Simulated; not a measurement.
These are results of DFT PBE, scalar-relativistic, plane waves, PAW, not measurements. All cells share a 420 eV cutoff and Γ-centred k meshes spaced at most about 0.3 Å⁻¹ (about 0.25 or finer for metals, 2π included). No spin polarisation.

All energies are static (0 K, no zero-point motion).

Compare these two cells of Ta₃RhN₄, each relaxed at this level.

A.

```yaml
crystal:
  lattice:
    - [3.19592, 0.00000, 0.00000]
    - [0.00000, 4.38608, 0.00000]
    - [0.00000, 0.00000, 6.12702]
  atoms:
    - { symbol: Ta, position: [0.50000, 0.50000, 0.25475] }
    - { symbol: Ta, position: [0.00000, 0.00000, 0.50000] }
    - { symbol: Ta, position: [0.50000, 0.50000, 0.74525] }
    - { symbol: Rh, position: [0.00000, 0.00000, 0.00000] }
    - { symbol: N, position: [0.00000, 0.50000, 0.50000] }
    - { symbol: N, position: [0.50000, 0.00000, 0.74800] }
    - { symbol: N, position: [0.00000, 0.50000, 0.00000] }
    - { symbol: N, position: [0.50000, 0.00000, 0.25200] }
```

B.

```yaml
crystal:
  lattice:
    - [4.40863, 0.00000, 0.00000]
    - [0.00000, 4.40863, 0.00000]
    - [0.00000, 0.00000, 4.40863]
  atoms:
    - { symbol: Ta, position: [0.00000, 0.00000, 0.50000] }
    - { symbol: Ta, position: [0.00000, 0.50000, 0.00000] }
    - { symbol: Ta, position: [0.50000, 0.00000, 0.00000] }
    - { symbol: Rh, position: [0.50000, 0.50000, 0.50000] }
    - { symbol: N, position: [0.00000, 0.00000, 0.00000] }
    - { symbol: N, position: [0.50000, 0.50000, 0.00000] }
    - { symbol: N, position: [0.50000, 0.00000, 0.50000] }
    - { symbol: N, position: [0.00000, 0.50000, 0.50000] }
```

Task: Which arrangement of the elements on these sites is preferred, and by what margin?

Result: B is lower, by 67 meV/atom. The two share one framework of sites and differ in which element sits where. A has Ta and Rh ordered on rock salt sites, space group Pmmm (No. 47), 10.7 Å³/atom and no gap on its mesh; B has Ta and Rh ordered on rock salt sites, space group Pm-3m (No. 221), 10.7 Å³/atom and no gap. Counting N atoms around Rh and Ta (those within 1.25 times the shortest such distance or 1.15 times the sum of covalent radii), A and B both have Ta 6, Rh 6. In A, Ta on a site of symmetry mm2 is surrounded by 6 N at 2.19–2.23 Å, 8 Ta at 3.01–3.20 Å and 4 Rh at 3.13 Å; around Rh lie 6 N at 2.19–2.22 Å and 10 Ta at 3.06–3.13 Å; around N on a site of symmetry mmm lie 6 Ta at 2.19 Å; 3 more sites not described. In B, Ta has 6 N at 2.20 Å, 4 Rh at 3.12 Å and 8 Ta at 3.12 Å; around Rh lie 6 N at 2.20 Å and 12 Ta at 3.12 Å; N on a site of symmetry m-3m has 6 Ta at 2.20 Å; 1 more site not described. Both come from invented guesses. The lowest form computed isn't among them: it has space group P4/mmm (No. 123), 11.2 Å³/atom and lies 44 meV/atom below the best shown.

These runs have no spin–orbit coupling, which can matter for Ta. Cells relaxed within their symmetry can be saddle points.
